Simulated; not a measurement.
**Relaxing YC3**

Computed with DFT PBE, scalar-relativistic, plane waves, PAW. Cutoff 420 eV, Γ-centred k mesh, Gaussian smearing, no spin polarisation in the final step.

The start puts YC3 on the BiF3 (D0_3) structure type (Fm-3m, No. 225), with Y in place of Bi, C in place of F, at a guessed volume.

```xyz
4
Lattice="0.0000 3.0449 3.0449 3.0449 0.0000 3.0449 3.0449 3.0449 0.0000" Properties=species:S:1:pos:R:3 pbc="T T T"
Y     0.0000    0.0000    0.0000
C     3.0449    3.0449    3.0449
C     1.5225    1.5225    1.5225
C     4.5674    4.5674    4.5674
```

Cell and atoms relax at zero pressure; the relaxation can't lower the symmetry of the start. After a coarse first stage the cell is made exact in the group found at 0.06 Å.

The zero of energy is the elements' standard structures at the same level; no fitted shifts are applied.

(1) Describe the relaxed structure.

(2) What are its volume, energy, density and gap?

Results:

(1) It keeps Fm-3m (No. 225). The result has the BiF3 (D0_3) structure. Conventional cell: a = 5.702 Å. Around Y lie 8 C at 2.47 Å and 6 C at 2.85 Å; around C on Wyckoff site b (1 atom of the primitive cell) lie 8 C at 2.47 Å and 6 Y at 2.85 Å; C on Wyckoff site c (2 atoms of the primitive cell) has 4 C at 2.47 Å, 4 Y at 2.47 Å and 6 C at 2.85 Å.

```cif
data_structure
_symmetry_space_group_name_H-M 'Fm-3m'
_symmetry_Int_Tables_number 225
_cell_length_a 5.7018
_cell_length_b 5.7018
_cell_length_c 5.7018
_cell_angle_alpha 90.000
_cell_angle_beta 90.000
_cell_angle_gamma 90.000
_cell_volume 185.37
loop_
_atom_site_label
_atom_site_type_symbol
_atom_site_symmetry_multiplicity
_atom_site_Wyckoff_symbol
_atom_site_fract_x
_atom_site_fract_y
_atom_site_fract_z
_atom_site_occupancy
Y1 Y 4 a 0.00000 0.00000 0.00000 1
C1 C 4 b 0.50000 0.00000 0.00000 1
C2 C 8 c 0.25000 0.75000 0.75000 1
```

(2) The volume per atom is 11.59 Å³, the density is 4.48 g/cm³ and the energy over the elements is 2.38 eV/atom. The gap on the 14×14×14 mesh is 0 eV (a metal).

The final run used a 14×14×14 mesh on its 4-atom cell and 0.10 eV smearing. The k mesh leaves about 4 meV/atom of noise in metals. A structure relaxed within its symmetry needn't be a true minimum.

Cost: 3 runs of about 0.39 core-minutes in all, on Arm Neoverse V1 (shared hosts).